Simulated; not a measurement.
TiGe2As4, ZrGe2As4, HfGe2As4: one prototype (MoSi2N4-type monolayer), with Ti, Zr, Hf on the same site. Each was relaxed with r2SCAN in a plane-wave code, and the gaps are read on those cells (d direct, i indirect). Computed values alone, no measurements; non-magnetic cells, some hypothetical.

(1) Order them by the r2SCAN gap, smallest first (an overlap counts as negative).
A. ZrGe2As4
B. HfGe2As4
C. TiGe2As4

(2) And by the lattice length a, shortest first.
A. HfGe2As4
B. TiGe2As4
C. ZrGe2As4

Results:

(1) A (-0.89 eV), B (-0.83 eV), C (-0.71 eV).

(2) B (3.766 Å), A (3.842 Å), C (3.843 Å).

Overlapping bands make a metal at that level, for which these meshes are coarse; small forces, stresses and energy differences are uncertain.

For some runs the program warns that the potential is rough where the density is thin, which bears on empty states near the vacuum.

Cost: 15 timed runs behind this (inputs of 7 atoms) needed 13 s to 2.8 min of wall time each (median 79 s), on 4 threads of various Arm Neoverse and Intel Xeon processors. The hosts were shared with other jobs. The program was a development build.
